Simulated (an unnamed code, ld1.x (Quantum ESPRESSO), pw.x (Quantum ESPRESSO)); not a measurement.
## Equation-of-state test of one TM potential (Au)

ld1.x (Quantum ESPRESSO) 7.5 input, shortened:

```
&input
   title='Au', zed=79., rel=1, dft='PBE', iswitch=3,
   config='[Xe] 4f14 5d10 6s1 6p0'
 /
 &inputp
   pseudotype=2, tm=.true., lloc=1,
   nlcc=.false.
 /
3
6S  1  0   1.00   0.00  2.40  2.40  0.0
5D  3  2  10.00   0.00  1.50  1.50  0.0
6P  2  1   0.00   0.00  3.75  3.75  0.0
 &test
   configts(1)='5d10 6s1 6p0'
 /
```

Crystal test: diamond Au in pw.x 7.5, no spin, 8³ k-points, Fermi–Dirac smearing 0.01 Ry, cutoffs 100/400 Ry. The reference is all-electron LAPW (unnamed code) with the same functional, mesh and smearing; V0 and B0 come from Birch–Murnaghan fits to the pressures at five volumes. Errors are pseudo minus all-electron; Δ is the rms difference of the E(V) curves that follow from these fits, minima aligned, over ±6 % about the mean V0. Mesh and smearing are coarse, so the numbers serve the comparison and aren't converged zero-temperature values; the lattice is a test structure that the element need not adopt.

All-electron: a0 = 6.160 Å (V0 = 29.22 Å³/atom), B0 = 52.6 GPa.

How far does the potential miss the all-electron equation of state?

mean pressure error (GPa): +1.10; a0 (Å): 6.198; a0 error (%): +0.61; B0 error (%): +2.6; Δ (meV/atom): 6.5. The largest radius (3.75 bohr) exceeds half the bond length (2.52 bohr), so the spheres overlap, which is one possible source of error among others. This is a poor potential for the solid. Atomic configuration tests: 2 of 7 tests not solved or not reliable. The logarithmic derivative shows an extra or strongly shifted pseudo pole above the reference energy (s near 1.52 Ry).

| V (Å³/atom) | P all-electron (GPa) | P pseudo (GPa) |
| --- | --- | --- |
| 27.723 | 3.21 | 4.76 |
| 28.452 | 1.50 | 2.77 |
| 29.182 | 0.06 | 1.12 |
| 29.912 | -1.15 | -0.28 |
| 30.641 | -2.18 | -1.44 |

At the middle volume, how do free energy and pressure move when the wave cutoff is lowered (ecutrho kept at four times it)?

```tsv
cutoff (Ry)	shift of F (meV/atom)	shift of P (GPa)
45	+69.2	-1.76
60	+41.3	-0.48
80	+4.1	-0.22
```

Input at the middle volume:

```
&control
  calculation='scf', prefix='x', pseudo_dir='./', outdir='./tmp', tstress=.true., disk_io='none'
/
&system
  ibrav=0, nat=2, ntyp=1, ecutwfc=100, ecutrho=400, nbnd=20,
  occupations='smearing', smearing='fd', degauss=0.01
/
&electrons
  conv_thr=1e-09, mixing_beta=0.4, electron_maxstep=70
/
ATOMIC_SPECIES
Au 1.0 Au.UPF
CELL_PARAMETERS angstrom
  0.00000000 3.07873057 3.07873057
  3.07873057 0.00000000 3.07873057
  3.07873057 3.07873057 0.00000000
ATOMIC_POSITIONS crystal
Au 0.0000 0.0000 0.0000
Au 0.2500 0.2500 0.2500
K_POINTS automatic
8 8 8 0 0 0
```

```bash
pw.x < Au.scf.in > Au.scf.out
```

Lines of the output:

```
Message from routine setup:
     using ibrav=0 with symmetry is DISCOURAGED, use correct ibrav instead
     lattice parameter (alat)  =       8.2278  a.u.
     unit-cell volume          =     393.8598 (a.u.)^3
     number of electrons       =        22.00
     number of Kohn-Sham states=           20
     kinetic-energy cutoff     =     100.0000  Ry
     charge density cutoff     =     400.0000  Ry
     scf convergence threshold =      1.0E-09
     Exchange-correlation= PBE
     number of k points=    29  Fermi-Dirac smearing, width (Ry)=  0.0100
     iteration #  1     ecut=   100.00 Ry     beta= 0.40
     total energy              =    -133.35811406 Ry
     estimated scf accuracy    <       0.09595952 Ry
     iteration #  2     ecut=   100.00 Ry     beta= 0.40
     total energy              =    -133.37575700 Ry
     estimated scf accuracy    <       0.00076389 Ry
     iteration #  3     ecut=   100.00 Ry     beta= 0.40
     total energy              =    -133.37582354 Ry
     estimated scf accuracy    <       0.00023640 Ry
     iteration #  4     ecut=   100.00 Ry     beta= 0.40
     total energy              =    -133.37583450 Ry
     estimated scf accuracy    <       0.00000188 Ry
     iteration #  5     ecut=   100.00 Ry     beta= 0.40
     total energy              =    -133.37583508 Ry
     estimated scf accuracy    <       0.00000078 Ry
     iteration #  6     ecut=   100.00 Ry     beta= 0.40
     total energy              =    -133.37583516 Ry
     estimated scf accuracy    <          9.0E-09 Ry
     iteration #  7     ecut=   100.00 Ry     beta= 0.40
     total energy              =    -133.37583516 Ry
     estimated scf accuracy    <          1.2E-09 Ry
     iteration #  8     ecut=   100.00 Ry     beta= 0.40
     the Fermi energy is     6.6133 ev
!    total energy              =    -133.37583516 Ry
     estimated scf accuracy    <          3.2E-10 Ry
     smearing contrib. (-TS)   =      -0.00386045 Ry
     The total energy is F=E-TS. E is the sum of the following terms:
     one-electron contribution =     -33.83553657 Ry
     hartree contribution      =      33.42409093 Ry
     xc contribution           =     -20.92764581 Ry
     ewald contribution        =    -112.03288326 Ry
     convergence has been achieved in   8 iterations
          total   stress  (Ry/bohr**3)                   (kbar)     P=       11.16
     Message from routine punch:
     Nothing written, as per user request (disk_io='none')
```

The run at the middle volume (29 k-points, 8 iterations) took about 76 s on one core of a shared host (Intel(R) Xeon(R) Platinum 8175M CPU @ 2.50GHz, 48 threads, 185 GiB, load 23).
